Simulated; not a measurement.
**Computed properties of HgS**

```xyz
4
Lattice="3.7797 0.0000 0.0000 -1.8899 3.2733 0.0000 0.0000 0.0000 6.5249" Properties=species:S:1:pos:R:3 pbc="T T T"
Hg    0.0000    0.0000    0.0000
Hg    0.0000    0.0000    3.2624
S     0.0000    2.1822    1.6312
S     1.8899    1.0911    4.8936
```

Atoms are numbered in the order listed.

The cell was built from the NiAs type and relaxed in the same program, and has space group P6_3/mmc; it needn't be a known or the stable phase.

No spin–orbit coupling, which matters for the heavy atoms here.

Methods: DFT, LDA, all-electron LAPW, scalar-relativistic; DFT, LDA, PAW with the program's default frozen-core files, scalar-relativistic.

For LAPW: a Γ-centred 11×11×6 k mesh, Fermi–Dirac smearing of 0.03 eV, basis error target 1 meV/atom, no spin polarisation. PAW takes a cutoff of 420 eV at this cell (files made with PBE, cores remade for this functional). The runs share mesh, smearing and spin set-up. Values come from LAPW unless marked.

```
Band gap                                                                                                               : none: bands cross the Fermi level, a metal
Density of states at the Fermi level (0.2 eV bin)                                                                      : 0.66 states/eV per cell
Löwdin charges (with 0.40 e of the cell spilling out of the atomic basis, so their sizes and signs hang on that basis) : Hg1 1.03, S3 -0.83 e
Bader charges (from the PAW run)                                                                                       : Hg1 +0.48, S3 -0.48 e
Volume per atom                                                                                                        : 20.18 Å³
Pressure at this cell                                                                                                  : 0.01 GPa
```

Run times: of two timed runs behind this (inputs of 4 atoms), the shorter took 23 s of wall time and the longer 50 s, on one thread of Intel Xeon 6975P-C (Granite Rapids). Launch command: `dft run input.yaml --threads 1 --pin off --max-ram 3072MiB --backend cpu --events-out ev --progress --plain --runs-dir out`. The hosts were shared, and the program was a development build.
